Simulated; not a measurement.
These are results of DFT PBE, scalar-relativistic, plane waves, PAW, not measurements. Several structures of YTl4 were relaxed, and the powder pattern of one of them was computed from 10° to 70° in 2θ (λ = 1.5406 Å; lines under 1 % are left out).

Cu Kα1 powder pattern (kinematic, no thermal factors).
2θ (°) (relative intensity): 11.48 (25), 19.20 (3), 22.42 (39), 23.07 (3), 27.28 (1), 29.68 (100), 30.18 (25), 34.91 (31), 36.02 (84), 38.96 (53), 40.75 (5), 44.86 (2), 45.41 (13), 45.77 (2), 47.16 (2), 50.06 (13), 51.36 (7), 53.30 (38), 55.33 (10), 56.28 (19), 57.64 (2), 61.34 (3), 62.77 (4), 63.61 (4), 64.91 (23), 65.19 (3), 66.30 (7), 67.12 (14), 67.96 (18), 68.65 (27)

Question: Which structure gives it?
A.

```
Y Tl
1.0
    -4.07413    4.07413    2.25947
     4.07413   -4.07413    2.25947
     4.07413    4.07413   -2.25947
Y Tl
1 4
Cartesian
  0.0000 0.0000 0.0000
  0.0000 2.4022 2.2595
  4.0741 1.6719 0.0000
  2.4022 0.0000 2.2595
  1.6719 4.0741 0.0000
```

B.

```
Y Tl
1.0
     4.61990    0.00000    0.00000
     0.00000    4.61990    0.00000
     0.00000    0.00000    7.70321
Y Tl
1 4
Direct
  0.50000 0.50000 0.40139
  0.00000 0.00000 0.34883
  0.50000 0.00000 0.69874
  0.00000 0.50000 0.69874
  0.50000 0.50000 0.99611
```

C.

```
Y Tl
1.0
     4.73110    0.00000    0.00000
    -2.36555    4.09725    0.00000
     0.00000    0.00000    9.37708
Y Tl
1 4
Direct
  0.00000 0.00000 0.50000
  0.00000 0.00000 0.15551
  0.00000 0.00000 0.84449
  0.33333 0.66667 0.33148
  0.66667 0.33333 0.66853
```

Answer: B. Its strongest line, at 2θ = 29.68°, has d = λ/(2 sin θ) = 3.007 Å and is the (1 1 1) reflection of the conventional P4mm cell with a = 4.620 Å, c = 7.703 Å. The others have their strongest lines at 31.5° (A); 36.1° (C).

The cells needn't be stable.
